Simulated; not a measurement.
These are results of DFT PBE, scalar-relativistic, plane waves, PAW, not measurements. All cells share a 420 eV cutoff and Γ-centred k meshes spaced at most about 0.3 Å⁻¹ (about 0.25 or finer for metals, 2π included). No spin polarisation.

Each guess is relaxed in cell and atoms at zero pressure, on a coarse mesh first where it starts far from rest and then on a converged one. The steps can't lower the symmetry of the start, but it can rise. Energies are static (0 K, no zero-point motion).

Two unrelaxed guesses for Cd₄SbO:

A.

```
Cd Sb O
1.0
     0.00000    3.96097    3.96097
     3.96097    0.00000    3.96097
     3.96097    3.96097    0.00000
Cd Sb O
4 1 1
Cartesian
  2.9638 2.9638 4.9581
  2.9638 4.9581 2.9638
  4.9581 2.9638 2.9638
  4.9581 4.9581 4.9581
  0.0000 0.0000 0.0000
  1.9805 1.9805 1.9805
```

B.

```
Cd Sb O
1.0
     0.00000    4.01876    4.01876
     4.01876    0.00000    4.01876
     4.01876    4.01876    0.00000
Cd Sb O
4 1 1
Direct
  0.13628 0.13628 0.13628
  0.13628 0.13628 0.59115
  0.13628 0.59115 0.13628
  0.59115 0.13628 0.13628
  0.75000 0.75000 0.75000
  0.25000 0.25000 0.25000
```

Question: Where do they end, and which end is lower?

Answer: B ends lower, by 0.31 eV/atom. A: F-43m at 20.7 Å³/atom → F-43m at 21.9 Å³/atom; B: F-43m at 21.6 Å³/atom → F-43m at 30.2 Å³/atom. Counting Cd or Sb atoms around O (for each partner element, those within 1.25 times its shortest distance or 1.15 times the sum of covalent radii, where it is the nearest in units of that sum or under 1.3; the shortest distance is added where it is long for a bond), the end of A has O 12 from 3.3 Å and the end of B has O 4. End of A. Conventional cell: a = 8.066 Å. Cd has 6 Cd at 2.84–2.87 Å, 3 O at 3.34 Å and 3 Sb at 3.35 Å; around Sb lie 12 Cd at 3.35 Å and 4 O at 3.49 Å; O is surrounded by 12 Cd at 3.34 Å and 4 Sb at 3.49 Å (long contacts). End of B. Conventional cell: a = 8.980 Å. Around Cd lie 1 O at 2.15 Å, 3 Cd at 2.85 Å, 3 Cd at 3.50 Å and 3 Sb at 3.69 Å; around Sb lie 12 Cd at 3.69 Å; O has 4 Cd at 2.15 Å.

Ends held by symmetry can be saddle points. Neither end is the lowest form computed: that has space group P4/mmm (No. 123) and lies 39 meV/atom below the better end. These runs have no spin–orbit coupling, which can matter for Sb. Some structure types and database cells were kept out of the candidates from the start, so a known form may be missing.
